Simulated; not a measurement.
## Relaxation: SnBr$_{4}$

Run with:

```bash
dft run input.yaml --threads 2 --pin off --max-ram 3584MiB --backend cpu --events-out ev --progress --plain --runs-dir out
```

input.yaml:

```yaml
crystal:
  lattice:
    - [0.0, 7.355694, 0.0]
    - [6.458896, -3.677847, 0.0]
    - [-0.596088, 3.677847, -6.619712]
  atoms:
    - { symbol: Br, position: [0.1871, 0.2105, 0.8363] }
    - { symbol: Br, position: [0.8129, 0.7895, 0.1637] }
    - { symbol: Br, position: [0.2871, 0.7597, 0.1855] }
    - { symbol: Br, position: [0.7129, 0.2403, 0.8145] }
    - { symbol: Br, position: [0.2792, 0.7443, 0.6983] }
    - { symbol: Br, position: [0.2332, 0.2557, 0.3017] }
    - { symbol: Br, position: [0.7208, 0.2557, 0.3017] }
    - { symbol: Br, position: [0.7668, 0.7443, 0.6983] }
    - { symbol: Sn, position: [0.27974, 0.0, 0.0] }
    - { symbol: Sn, position: [0.72026, 0.0, 0.0] }
  symmetry: { tolerance: 0.0003 }
kpoints:
  mp_grid: { grid: [3, 3, 3], shift: [0, 0, 0] }
magnetization:
  spin_polarized: false
scf:
  occupations: { method: gaussian, width: 0.0961 }
  lower_state_search: "off"
hamiltonian:
  pseudopotentials: { kind: paw }
  xc: r2scan
basis:
  ecutwfc: 500
  fft_grid_basis: typed
relax:
  max_steps: 80
  cell: { p_target: 0.0 }
output:
  forces: true
  stress: true
  eigenvalues: true
  bader: true
  populations: true
  elf: true
  write_potential: true
  volumetric_format: npy
  dos:
    e_range: [-12, 8]
    de: 0.05
    projected: { site_lists: { Br: [Br], Sn: [Sn] } }
  write_density: true
checkpoint:
  read: saved_state
```

Origin of the cell: a known structure type with other elements, at an estimated volume, so it need not be a known compound.

The saved state is a converged single point of the same cell.

Output (shortened):

```
SCF iter   1: F=-34426.268433 eV  HF=-34426.268294 eV  Δρ=3.16e-4  dr2=7.02e-4  dr2_τ=1.61e-4
SCF iter   2: F=-34426.268721 eV  HF=-34426.268728 eV  Δρ=1.57e-4  dr2=1.52e-4  dr2_τ=3.60e-5
SCF iter   3: F=-34426.268772 eV  HF=-34426.268768 eV  Δρ=4.04e-5  dr2=1.01e-5  dr2_τ=6.87e-7
SCF iter   4: F=-34426.268733 eV  HF=-34426.268733 eV  Δρ=1.30e-5  dr2=1.12e-6  dr2_τ=6.33e-8
SCF iter   5: F=-34426.268734 eV  HF=-34426.268734 eV  Δρ=3.59e-6  dr2=3.55e-8  dr2_τ=9.59e-9
relax step   1: F+E_penalty+E_count = -34426.268734 eV  Δ(F+E_penalty+E_count) = +0.000e0 eV  max|allowed force component| = 2.453e0 eV/Å  Δτ_max = 0.0000 Å  P = +2.629 GPa  Ω = 314.500 Å³  ( […]
relax step   2: F+E_penalty+E_count = -34426.940791 eV  Δ(F+E_penalty+E_count) = -6.721e-1 eV  max|allowed force component| = 3.647e-1 eV/Å  Δτ_max = 0.1947 Å  P = +0.291 GPa  Ω = 325.337 Å³ […]
relax step   3: F+E_penalty+E_count = -34427.077501 eV  Δ(F+E_penalty+E_count) = -1.367e-1 eV  max|allowed force component| = 1.933e-1 eV/Å  Δτ_max = 0.1261 Å  P = +0.404 GPa  Ω = 333.260 Å³ […]
relax step   4: F+E_penalty+E_count = -34427.093677 eV  Δ(F+E_penalty+E_count) = -1.618e-2 eV  max|allowed force component| = 2.448e-2 eV/Å  Δτ_max = 0.0292 Å  P = +0.010 GPa  Ω = 333.358 Å³ […]
relax step   5: F+E_penalty+E_count = -34427.095602 eV  Δ(F+E_penalty+E_count) = -1.925e-3 eV  max|allowed force component| = 1.497e-2 eV/Å  Δτ_max = 0.0150 Å  P = -0.019 GPa  Ω = 333.298 Å³ […]
relax step   6: F+E_penalty+E_count = -34427.098302 eV  Δ(F+E_penalty+E_count) = -2.700e-3 eV  max|allowed force component| = 3.611e-2 eV/Å  Δτ_max = 0.0353 Å  P = -0.018 GPa  Ω = 333.423 Å³ […]
relax step   7: F+E_penalty+E_count = -34427.100817 eV  Δ(F+E_penalty+E_count) = -2.515e-3 eV  max|allowed force component| = 3.057e-2 eV/Å  Δτ_max = 0.0525 Å  P = -0.092 GPa  Ω = 335.436 Å³ […]
relax step   8: F+E_penalty+E_count = -34427.101740 eV  Δ(F+E_penalty+E_count) = -9.223e-4 eV  max|allowed force component| = 1.275e-2 eV/Å  Δτ_max = 0.0265 Å  P = -0.034 GPa  Ω = 335.838 Å³ […]
relax step   9: F+E_penalty+E_count = -34427.100794 eV  Δ(F+E_penalty+E_count) = +9.461e-4 eV  max|allowed force component| = 4.021e-2 eV/Å  Δτ_max = 0.0460 Å  P = -0.003 GPa  Ω = 336.048 Å³ […]
relax step  10: F+E_penalty+E_count = -34427.102173 eV  Δ(F+E_penalty+E_count) = -4.330e-4 eV  max|allowed force component| = 1.112e-2 eV/Å  Δτ_max = 0.0226 Å  P = +0.015 GPa  Ω = 335.332 Å³ […]
relax step  11: F+E_penalty+E_count = -34427.098064 eV  Δ(F+E_penalty+E_count) = +4.109e-3 eV  max|allowed force component| = 1.247e-1 eV/Å  Δτ_max = 0.0586 Å  P = +0.042 GPa  Ω = 334.224 Å³ […]
relax step  12: F+E_penalty+E_count = -34427.102488 eV  Δ(F+E_penalty+E_count) = -3.150e-4 eV  max|allowed force component| = 5.135e-3 eV/Å  Δτ_max = 0.0285 Å  P = +0.005 GPa  Ω = 335.134 Å³ […]
relax step  13: F+E_penalty+E_count = -34427.099763 eV  Δ(F+E_penalty+E_count) = +2.725e-3 eV  max|allowed force component| = 5.839e-2 eV/Å  Δτ_max = 0.0483 Å  P = -0.049 GPa  Ω = 334.987 Å³ […]
relax step  14: F+E_penalty+E_count = -34427.102609 eV  Δ(F+E_penalty+E_count) = -1.215e-4 eV  max|allowed force component| = 7.930e-3 eV/Å  Δτ_max = 0.0177 Å  P = +0.000 GPa  Ω = 334.932 Å³ […]
relax step  15: F+E_penalty+E_count = -34427.102495 eV  Δ(F+E_penalty+E_count) = +1.143e-4 eV  max|allowed force component| = 1.044e-2 eV/Å  Δτ_max = 0.0174 Å  P = -0.024 GPa  Ω = 335.012 Å³ […]
relax step  16: F+E_penalty+E_count = -34427.102630 eV  Δ(F+E_penalty+E_count) = -2.106e-5 eV  max|allowed force component| = 4.956e-3 eV/Å  Δτ_max = 0.0085 Å  P = -0.010 GPa  Ω = 334.941 Å³ […]
relax step  17: F+E_penalty+E_count = -34427.105629 eV  Δ(F+E_penalty+E_count) = -2.999e-3 eV  max|allowed force component| = 4.954e-3 eV/Å  Δτ_max = 0.0000 Å  P = -0.007 GPa  Ω = 334.941 Å³  stress off target by 2.91e-2 GPa […]
SCF 17 converged in 5 iterations: F = -34427.105629 eV  dr2 = 8.27e-11
basis re-selected at this cell: Δ(F+E_penalty+E_count) = -2.999e-3 eV, ΔP = +0.002 GPa vs the last step (what re-selecting the basis moved, of the pressure what is left beyond the Pulay corre […]
SCF converged after 5 iterations
Free energy (F): -34427.105629 eV
Harris-Foulkes:  -34427.105629 eV  (|F-HF|=4.37e-11)
Internal energy: -34427.105629 eV  (E = F + TS)
E sigma→0 (E₀):  -34427.105629 eV
Fermi energy:    2.616078 eV
--- Per-component energies (eV) ---
  E_band       = -605.432209
  E_kinetic    = 1439.445203
  E_local      = -5506.730597  (includes V_loc(G=0)·N_el)
  E_nonlocal   = 498.304763
  E_hartree    = 2426.063141
  E_xc         = -2745.392222
  E_vxc        = -1111.949612  (∫ρ·V_xc dr)
  E_paw        = -26495.091901  (= ΣΔE_a)
  E_vpaw       = -835.244385  (= ΣTr[D̂ρ^β])
  E_aug_tail   = -0.000001  (compensation charges beyond the density's cutoff)
  E_vtau       = 58.616190  (kinetic-family band-sum trace: ∫τ·v_τ [+ j·A + Jᵃ·Aᵃ] dr)
  E_ewald      = -4043.909104
  E_core_change = 0.205090  (= ΣΔE_core)
  E_smearing   = -0.000000  (= −TS)
  Σ components = -34427.105629   (vs F -34427.105629, Δ=0.00e0)
--- Forces (eV/Å), atoms counted from 1 ---
  atom   1  Br    -0.002634    -0.000000    -0.001520
  atom   2  Br     0.002634     0.000000     0.001520
  atom   3  Br     0.000605     0.000000    -0.000732
  atom   4  Br    -0.000605    -0.000000     0.000732
  atom   5  Br     0.003961     0.000222    -0.003561
  atom   6  Br    -0.003961     0.000222     0.003561
  atom   7  Br    -0.003961    -0.000222     0.003561
  atom   8  Br     0.003961    -0.000222    -0.003561
  atom   9  Sn    -0.000000    -0.004954    -0.000000
  atom  10  Sn     0.000000     0.004954     0.000000
  max |Σ_I F_I| component: 4.34e-19 eV/Å
--- Stress (GPa, compression-positive) ---
       -0.007251       0.000000       0.015963
        0.000000       0.002990       0.000000
        0.015963       0.000000      -0.017386
  P = ⅓ Tr σ = -0.0072 GPa (-0.072 kbar)
--- Relaxed structure (16 steps of the walk, 12 accepted, 1 SCFs on fresh bases) ---
  F+E_penalty+E_count = -34427.105629 eV   max|allowed force component| = 4.954e-3 eV/Å   (the final SCF, on the basis selected at the relaxed cell)
  cell:  # Å, volume = 334.9408 Å³
    - [0.0, 7.871903, 0.0]
    - [6.545476, -3.935951, 0.185125]
    - [-0.793813, 3.935951, -6.522956]
  atoms:
    - { symbol: Br, position: [0.190799, 0.192624, 0.811026] }
    - { symbol: Br, position: [0.809201, 0.807376, 0.188974] }
    - { symbol: Br, position: [0.309218, 0.807373, 0.188937] }
    - { symbol: Br, position: [0.690782, 0.192627, 0.811063] }
    - { symbol: Br, position: [0.251227, 0.708388, 0.705928] }
    - { symbol: Br, position: [0.248767, 0.291612, 0.294072] }
    - { symbol: Br, position: [0.748773, 0.291612, 0.294072] }
    - { symbol: Br, position: [0.751233, 0.708388, 0.705928] }
    - { symbol: Sn, position: [0.250046, 1.243e-19, 1.834e-19] }
    - { symbol: Sn, position: [0.749954, 1.243e-19, 1.834e-19] }
--- Löwdin populations: 10 sites ---
  site symbol       q [e]
     0     Br      7.1353
     1     Br      7.1353
     2     Br      7.1348
     3     Br      7.1348
     4     Br      7.2099
     5     Br      7.2099
     6     Br      7.2099
     7     Br      7.2099
     8     Sn     13.1053
     9     Sn     13.1053
  spilling = 0.004877 (of n_electrons = 84.000000)
--- Bader charges: 10 sites ---
  site symbol  charge [e]  shift [e]
     0     Br     -0.4588     0.0006
     1     Br     -0.4587     0.0006
     2     Br     -0.4586     0.0006
     3     Br     -0.4586     0.0006
     4     Br     -0.4217     0.0003
     5     Br     -0.4217     0.0003
     6     Br     -0.4217     0.0003
     7     Br     -0.4217     0.0003
     8     Sn      1.7608     0.0005
     9     Sn      1.7608     0.0005
  estimated error of the sums over rays = 2.7e-4 e
```

Before:

Space group C2/m (No. 12); the run's cell has a = 7.356 Å, b = 7.433 Å, c = 7.596 Å, α = 107.92°, β = 61.04°, γ = 119.66°. Shortest distances: Br–Sn 2.49 Å, Sn–Sn 3.24 Å, Br–Br 3.59 Å.

After:

Space group P2/m (No. 10); the run's cell has a = 7.872 Å, b = 7.640 Å, c = 7.660 Å, α = 111.97°, β = 59.08°, γ = 121.01°. Shortest distances: Br–Sn 2.51 Å, Br–Br 3.55 Å.

```
Free energy lowered by                                                                 : 83.7 meV/atom
Volume change                                                                          : 6.50 %
Final pressure                                                                         : -0.01 GPa
Relaxation steps listed                                                                : 17
Formation energy (elements under the same functional, gases as molecules, uncorrected) : -0.696 eV/atom
```

Caveats: the relaxation held the start's symmetry, so the end may be a saddle point.

Time: 6.9 min on 2 threads of Arm Neoverse V1, with other jobs on the host, peak memory 1.6 GiB, from a saved density.
